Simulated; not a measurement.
# FrS (space group I4_1/amd, from a cell of CsS): a workflow

Level of theory: DFT, PBE, scalar-relativistic, no spin polarisation; plane waves to 600 eV with PAW datasets, Γ-centred 10×10×10 mesh, 0.05 eV Gaussian smearing; PAW files: the program's generated set soft_2.

The structure was built from a prototype; whether the compound forms in it isn't claimed.

The start:

```
Fr S
1.0
    -3.03131    3.03131    7.63527
     3.03131   -3.03131    7.63527
     3.03131    3.03131   -7.63527
Fr S
2 2
Direct
  0.50000 0.50000 0.00000
  0.25000 0.75000 0.50000
  0.00000 0.00000 0.00000
  0.75000 0.25000 0.50000
```

The runs in order:

```tsv
run	level	k-mesh	kind	V (Å³/atom)	P (GPa)	E − E(final) (meV/atom)	gap on the mesh (eV)
1	PBE	4×4×4	fixed cell	70.16	-2.0	–	metal
2	PBE	4×4×4	shape and atoms relaxed, volume fixed	70.16	0.0	–	metal
3	PBE	4×4×4	shape and atoms relaxed, volume fixed	70.16	0.0	–	metal
4	PBE	10×10×10	shape and atoms relaxed, volume fixed	70.16	0.0	0.0	metal
```

Cell and atoms are those of this level's equilibrium.

The final structure (symmetry read at 0.01 Å). Symmetry: I4_1/amd, No. 141, tetragonal system. Conventional cell: a = 4.678 Å, b = 4.678 Å, c = 25.651 Å, α = 90.00°, β = 90.00°, γ = 90.00°. Around Fr (site symmetry -4m2) lie 4 S at 3.31 Å. S (site symmetry -4m2) has 4 Fr at 3.31 Å as nearest neighbours. (Neighbours are counted to 15 % beyond the shortest distance.)

At the final geometry the gap, band path included, is zero (metallic). Against the elements' standard states, run alike and uncorrected, the formation energy is -0.17 eV/atom. The runs in the table took roughly 24 core-minutes.

**Why it comes out so.**

A formal count (Fr⁺, S²⁻) falls 1 electron a formula unit short of closing the anions' shells, so the anion bands keep holes, which fits the metal found.

Spin–orbit coupling, which matters for such heavy elements, is left out.
